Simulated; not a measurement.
# ZnCdSe2: the band gap up the ladder of functionals

An exercise on one series of results from a longer session: the logs are not shown, and one member is left open.

Program: an electronic-structure code. PAW datasets, plane waves. (Calculated; spin-unpolarised; the phase may be known or hypothetical.)

**The system as given**

The cell was relaxed beforehand with r2SCAN.

It is tetragonal, P-4m2 (No. 115); conventional cell a = 4.151 Å, c = 5.955 Å, 25.65 Å³ an atom. Zn has 4 Se at 2.47 Å; Se has 2 Zn at 2.47 Å and 2 Cd at 2.64 Å; Cd has 4 Se at 2.64 Å.

The structure in full:

```
Zn Se Cd
1.0
     4.15060    0.00000    0.00000
     0.00000    4.15060    0.00000
     0.00000    0.00000    5.95477
Zn Se Cd
1 2 1
Direct
  0.00000 0.00000 0.00000
  0.00000 0.50000 0.22620
  0.50000 0.00000 0.77380
  0.50000 0.50000 0.50000
```

Set-up of the first run:

input.yaml reads:

```yaml
crystal:
  lattice:
    - [4.1506023118, 0.0, 0.0]
    - [0.0, 4.1506023118, 0.0]
    - [0.0, 0.0, 5.9547740222]
  atoms:
    - { symbol: Zn, position: [0.0, 0.0, 0.0] }
    - { symbol: Se, position: [0.0, 0.5, 0.2262046866] }
    - { symbol: Cd, position: [0.5, 0.5, 0.5] }
    - { symbol: Se, position: [0.5, 0.0, 0.7737953134] }
kpoints:
  mp_grid: { grid: [6, 6, 4] }
  band_path:
    path:
      - [[0.0, 0.0, 0.0], [0.0, 0.5, 0.0], [0.5, 0.5, 1.179568085804e-34], [0.0, 0.0, 0.0], [-2.570699754294e-52, 0.0, 0.5], [-2.570699754294e-52, 0.5, 0.5], [0.5, 0.5, 0.5], [-2.570699754294e-52, 0.0, 0.5]]
      - [[0.0, 0.5, 0.0], [-2.570699754294e-52, 0.5, 0.5]]
      - [[0.5, 0.5, 1.179568085804e-34], [0.5, 0.5, 0.5]]
    npoints: 10
hamiltonian:
  xc: pbe
scf:
  occupations: { method: fermi_dirac, width: 0.02 }
  n_extra_bands: 5
output:
  forces: true
  stress: true
  eigenvalues: true
```

Command:

```sh
dft run input.yaml --threads 2 --pin off --max-ram 2211MiB --backend cpu --events-out ev --progress --plain --runs-dir out
```

Steps of the session up to this table: PBE bands along the symmetry lines; r2SCAN; HSE06; Single point with PBE+SOC; Quasiparticle levels, G0W0@PBE; Single point with PBE0.

One of the session's tables, all rows but one given; the rest of the session is left out.

```
                     level  gap (eV)
                       PBE      0.79
                    r2SCAN      1.30
                     HSE06         ?
                   PBE+SOC      0.67
G0W0@PBE (306 empty bands)      1.50
                      PBE0      2.43
```

Q: Estimate the row for HSE06 from the others.

As computed: gap (eV): 1.81. In the column «gap (eV)» it lies between G0W0@PBE (306 empty bands) (1.50) and PBE0 (2.43).

Meshes: PBE 6×6×4, r2SCAN 6×6×4, HSE06 4×4×4, PBE+SOC 6×6×4, PBE0 4×4×4

What this shows: PBE+SOC gives the least gap, 0.67 eV, and PBE0 the largest, 2.43 eV. Against G0W0@PBE, PBE is short by 0.71 eV, at 53 % of it, and r2SCAN 87 %. PBE0 lies 0.63 eV above HSE06, which differs from it by screening the long-range exchange. G0W0 values are finite-basis, finite-mesh values.

To keep in mind: Warnings in the runs' records: stress exchange threshold loose, stress scf threshold loose.

Time and hardware: 6 timed runs behind this (inputs of 4 atoms) took 23 s to 6.2 min of wall time each (median 2.6 min), on 2 threads (processor not recorded). Among them: PBE band structure, 23 s; r2SCAN single point, 31 s; PBE0 single point, 4 min; HSE06 single point, 4 min. The times give a sense of scale, and aren't a controlled comparison. The program was a development build.
